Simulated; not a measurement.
Calculated Sn-119 Mössbauer parameters for KSn2P3O12 at a changed volume

Cell: a diffraction structure from the COD, relaxed with PBE at fixed cell and then changed (volume scaled by 0.98, ions relaxed).

```yaml
crystal:
  lattice:
    - [4.14107, 2.39085, 7.79758]
    - [-4.14107, 2.39085, 7.79758]
    - [0.00000, -4.78169, 7.79758]
  atoms:
    - { symbol: K, position: [0.50000, 0.50000, 0.50000] }
    - { symbol: K, position: [0.00000, 0.00000, 0.00000] }
    - { symbol: Sn, position: [0.15434, 0.15434, 0.15434] }
    - { symbol: Sn, position: [0.84566, 0.84566, 0.84566] }
    - { symbol: Sn, position: [0.35337, 0.35337, 0.35337] }
    - { symbol: Sn, position: [0.64663, 0.64663, 0.64663] }
    - { symbol: P, position: [0.04284, 0.45795, 0.75088] }
    - { symbol: P, position: [0.75088, 0.04284, 0.45795] }
    - { symbol: P, position: [0.45795, 0.75088, 0.04284] }
    - { symbol: P, position: [0.95716, 0.54205, 0.24912] }
    - { symbol: P, position: [0.24912, 0.95716, 0.54205] }
    - { symbol: P, position: [0.54205, 0.24912, 0.95716] }
    - { symbol: O, position: [0.00908, 0.32441, 0.96771] }
    - { symbol: O, position: [0.96771, 0.00908, 0.32441] }
    - { symbol: O, position: [0.32441, 0.96771, 0.00908] }
    - { symbol: O, position: [0.99092, 0.67559, 0.03229] }
    - { symbol: O, position: [0.03229, 0.99092, 0.67559] }
    - { symbol: O, position: [0.67559, 0.03229, 0.99092] }
    - { symbol: O, position: [0.03336, 0.65609, 0.70195] }
    - { symbol: O, position: [0.70195, 0.03336, 0.65609] }
    - { symbol: O, position: [0.65609, 0.70195, 0.03336] }
    - { symbol: O, position: [0.96664, 0.34391, 0.29805] }
    - { symbol: O, position: [0.29805, 0.96664, 0.34391] }
    - { symbol: O, position: [0.34391, 0.29805, 0.96664] }
    - { symbol: O, position: [0.89090, 0.47705, 0.70950] }
    - { symbol: O, position: [0.70950, 0.89090, 0.47705] }
    - { symbol: O, position: [0.47705, 0.70950, 0.89090] }
    - { symbol: O, position: [0.10910, 0.52295, 0.29050] }
    - { symbol: O, position: [0.29050, 0.10910, 0.52295] }
    - { symbol: O, position: [0.52295, 0.29050, 0.10910] }
    - { symbol: O, position: [0.24818, 0.35817, 0.62212] }
    - { symbol: O, position: [0.62212, 0.24818, 0.35817] }
    - { symbol: O, position: [0.35817, 0.62212, 0.24818] }
    - { symbol: O, position: [0.75182, 0.64183, 0.37788] }
    - { symbol: O, position: [0.37788, 0.75182, 0.64183] }
    - { symbol: O, position: [0.64183, 0.37788, 0.75182] }
```

Atoms are numbered from 1 in the order listed; like atoms form one site, named after its first atom.

Method: Kohn–Sham DFT, PBE, plane waves and PAW, scalar-relativistic, 420 eV cutoff, Γ-centred 3×3×3 k-points, Fermi–Dirac smearing 0.02 eV.

Isomer shifts (against SnO₂) follow from the electron density at the nucleus, δ = α(ρ − ρ₀), with α = 0.099 mm s⁻¹ a₀³ and ρ₀ = 183191.44 a₀⁻³ from a line fitted to 8 measured compounds at this level of theory (rms miss 0.12 mm/s). ΔE_Q = ½eQV_zz(1 + η²/3)^½ with Q = -0.132 b for the 23.9 keV state.

(1) Where do the absorption lines lie?

Results:

(1) Sn3 (2 atoms a cell): δ = -0.22, |ΔE_Q| = 0.12 mm/s, a doublet too narrow to resolve, seen as one line at -0.22 mm/s; Sn5 (2 atoms a cell): δ = -0.29, |ΔE_Q| = 0.20 mm/s, a doublet too narrow to resolve, seen as one line at -0.29 mm/s. Sites whose lines lie closer than the usual line width (about 0.8 mm/s) merge into common lines in a spectrum.

Without spin–orbit coupling (the program notes it for Sn) the gradients can shift by some per cent, and by up to a factor of two, as the program warns.

The run behind this (36 atoms in its input) took 42 s on 4 threads of Arm Neoverse V2. The command was `dft run input.yaml --threads 4 --pin off --max-ram 8192MiB --backend cpu --events-out ev --progress --plain --runs-dir out`. The host was shared, and the program was a development build.
